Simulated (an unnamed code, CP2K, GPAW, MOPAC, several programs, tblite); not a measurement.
**Many methods on one cell: InGaN₂ (ordering on zincblende)**

An ordered 4-atom cell of InGaN₂ on the zincblende lattice (R3m), relaxed with r2SCAN in the unnamed code, was computed with several methods. The symmetry is R3m (No. 160, trigonal); conventional cell a = 3.354 Å, c = 16.571 Å, 13.46 Å³ an atom. Ga has 4 N at 1.92–2.03 Å; In has 4 N at 2.11–2.17 Å; N has 3 Ga at 2.03 Å and 1 In at 2.17 Å; N has 1 Ga at 1.92 Å and 3 In at 2.11 Å. The calculation is spin-unpolarised, and the structure need not be a phase that has been made.

```cif
data_structure
_symmetry_space_group_name_H-M 'P 1'
_symmetry_Int_Tables_number 1
_cell_length_a 5.8532
_cell_length_b 5.8532
_cell_length_c 5.8532
_cell_angle_alpha 33.301
_cell_angle_beta 33.301
_cell_angle_gamma 33.301
_cell_volume 53.82
loop_
_atom_site_label
_atom_site_type_symbol
_atom_site_fract_x
_atom_site_fract_y
_atom_site_fract_z
_atom_site_occupancy
Ga1 Ga 0.99897 0.99897 0.99897 1
In1 In 0.49947 0.49947 0.49947 1
N1 N 0.36841 0.36841 0.36841 1
N2 N 0.88315 0.88315 0.88315 1
```

Gaps and times are for a single point on this cell; volume and bulk modulus come from each method's own relaxation or energy curve at fixed shape, which is too stiff where a cell has free coordinates or axes. Times are rough, from shared hosts (AMD EPYC 7R43 64-Core Processor), and each method has its own mesh and cell size. A dagger marks a closed or tiny gap in a crystal that DFT finds insulating: a failure of the method or a wrong SCF state. A double dagger marks a value from a curve with shape and coordinates held. PM6 (MOPAC), PM7 (MOPAC), GFN2-xTB (tblite) treat a cluster of cells at its zone centre, which samples few k points: where these miss a band edge, the gap comes out too large for that reason alone. Gaps from k meshes are read at a limited set of points (mesh, symmetry points, PBE's band edges), so each method's own least gap may be somewhat smaller. xTB and the PM methods were fitted mostly to molecules, and can miss a solid's gap by electronvolts. Minimal bases can be far off for gaps. GLLB-SC's gap includes the derivative discontinuity. d marks a direct gap, i an indirect one (no mark: not told apart), a dash a value that wasn't computed or didn't pass its checks.

| method | kind | gap (eV) | own volume (Å³/atom) | bulk modulus (GPa) | atoms computed | processor time |
| --- | --- | --- | --- | --- | --- | --- |
| light PBE (260 eV and a coarse mesh) | light plane-wave | 0.13 d | – | – | 4 | 1.3 s |
| PM6 (MOPAC) | semi-empirical | 5.51 | – | – | 108 | – |
| PBE | semilocal | 0.23 d | 13.89 | 142‡ | 4 | 6.8 s |
| PM7 (MOPAC) | semi-empirical | 5.48 | – | – | 108 | – |
| r2SCAN | semilocal | 0.53 d | 13.46 | 164‡ | 4 | 19 s |
| GFN2-xTB (tblite) | tight binding | 0.88 | 12.46‡ | 118‡ | 108 | – |
| PBE/single zeta (GPAW) | small basis | 0.01† | – | – | 4 | – |
| PBE/SZV (CP2K) | small basis | 0.31 d | 14.55‡ | 136‡ | 4 | – |
| GLLB-SC (GPAW) | model potential | 0.62 | – | – | 4 | – |
| PBE/DZVP (CP2K) | small basis | 0.23 d | 14.18‡ | 138‡ | 4 | – |

Against r2SCAN (0.53 eV) and with closed or daggered gaps left aside, the nearest gap at the points sampled is that of GLLB-SC (GPAW) (+0.09 eV) and the farthest that of PM6 (MOPAC) (+4.98 eV). r2SCAN is only a yardstick of convenience: semilocal gaps usually lie below measured ones, which GLLB-SC and hybrids aim to mend.

Volumes against r2SCAN's: PBE +3.2 %.

Runs without a result: GFN1-xTB (tblite) (single point).

Spin-orbit coupling is left out, which matters wherever the heavy atoms make up the band edges.
